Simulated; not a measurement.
Theory: DFT PBE, scalar-relativistic, plane waves, PAW. All cells share a 420 eV cutoff and Γ-centred k meshes spaced at most about 0.3 Å⁻¹ (about 0.25 or finer for metals, 2π included). No spin polarisation.

Formation energies are uncorrected and refer to the elements' standard structures at the same level (N₂ as a molecule).

All energies are static (0 K, no zero-point motion). Only the structures computed here compete, so a lower one can exist.

A search for La5N gave 10 distinct relaxed structures. Coordination counts La atoms around N (those within 1.25 times the shortest such distance or 1.15 times the sum of covalent radii, 1.27 where that leaves under three; the shortest distance is added where it exceeds 1.18 times the sum of covalent radii). Cells relaxed within their symmetry can be saddle points.

Question: Which structure of La5N came out lowest?

Answer: The one with space group P-3m1 (No. 164), reached from: a cell proposed by chemical analogy. It has a = 3.734 Å, c = 31.097 Å, 31.3 Å³/atom, no gap on the mesh. La on a site of symmetry -3m is surrounded by 6 N at 2.72 Å and 12 La at 3.62–3.73 Å; around La on a site of symmetry 3m lie 3 N at 2.49 Å, 9 La at 3.62–3.73 Å and 3 La at 4.22 Å; La on a second site of symmetry 3m is surrounded by 12 La at 3.63–3.76 Å; N is surrounded by 3 La at 2.49 Å and 3 La at 2.72 Å; 3 more sites not described. Its energy over the elements is −0.44 eV/atom. It lies below the elements, which doesn't yet make it stable against other compounds or structures. An observed structure of this formula, if there is one, may be missing.

```
CELL_PARAMETERS angstrom
3.73423 0.00000 0.00000
-1.86712 3.23394 0.00000
0.00000 0.00000 31.09712
ATOMIC_POSITIONS crystal
La 0.00000 0.00000 0.00000
La 0.66667 0.33333 0.90638
La 0.33333 0.66667 0.09362
La 0.00000 0.00000 0.69556
La 0.66667 0.33333 0.59641
La 0.33333 0.66667 0.40359
La 0.00000 0.00000 0.50000
La 0.66667 0.33333 0.21045
La 0.00000 0.00000 0.30444
La 0.33333 0.66667 0.78955
N 0.66667 0.33333 0.05343
N 0.33333 0.66667 0.94657
```

Question: How much higher is the P6/mmm structure with 27.4 Å³/atom and coordination N 14 from 3.4 Å (reached from: random cell)?

Answer: 1.09 eV/atom. It has no gap on its mesh.

Question: How much higher is the I4/m structure with 32.0 Å³/atom and coordination N 6 (reached from: a cell proposed by chemical analogy)?

Answer: 15 meV/atom. It has no gap on its mesh.

Some candidate types were left out of the draw beforehand, so a known form may be missing.
